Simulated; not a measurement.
A relaxed cell of KFeO2 is given with its symmetry left out. The cell was found from a structure generator's guess, not taken from experiment.

Level of theory: DFT PBE, scalar-relativistic, plane waves, PAW. Cutoff 420 eV, Γ-centred mesh, Gaussian smearing, collinear spin.

```
K Fe O
1.0
    -2.57915    2.57915    4.28317
     2.57915   -2.57915    4.28317
     2.57915    2.57915   -4.28317
K Fe O
1 1 2
Direct
  0.50000 0.50000 0.00000
  0.00000 0.00000 0.00000
  0.18895 0.18895 0.00000
  0.81105 0.81105 0.00000
```

Formation energies are uncorrected and refer to the elements' standard structures at the same level (O₂ as a molecule).

Question: What space group does it have?

Answer: I4/mmm (No. 139). Conventional cell: a = 5.158 Å, c = 8.566 Å. K has 2 O at 2.66 Å and 4 Fe at 3.65 Å; Fe is surrounded by 2 O at 1.62 Å and 4 K at 3.65 Å; O has 1 Fe at 1.62 Å and 1 K at 2.66 Å.

Question: How far does it lie from the elements in energy?

Answer: −0.667 eV/atom. Whether it is stable depends on the other phases of the system, which aren't compared here.

Question: Is it a metal?

Answer: No, the gap on the 10×10×10 mesh is 0.16 eV.

Question: Which magnetic moments does it keep?

Answer: 0.25 μB per atom net, the space between the atoms included; by site: Fe 1.0 μB.

The last run used collinear spin, a 10×10×10 mesh for its 4-atom cell and Gaussian smearing of 0.01 eV. Kohn–Sham gaps at this level usually fall short of measured ones. No Hubbard U is applied to the 3d shell of Fe. Another magnetic order may lie lower. Small gaps are read on the mesh alone, and bands can cross between its points. Symmetry constrained the relaxation, so the result can be a saddle point.

Wall times with 4 atoms in the input, where recorded: PBE single point, 8.5 s; PBE cell relaxation (2 runs), 78 to 87 s each. They ran on one thread of Intel Xeon 6975P-C (Granite Rapids). Launch command: `dft run input.yaml --threads 1 --pin off --max-ram 2560MiB --backend cpu --events-out ev --progress --plain --runs-dir out`. The times give a sense of scale, and aren't a controlled comparison. The hosts were shared, and the program was a development build.
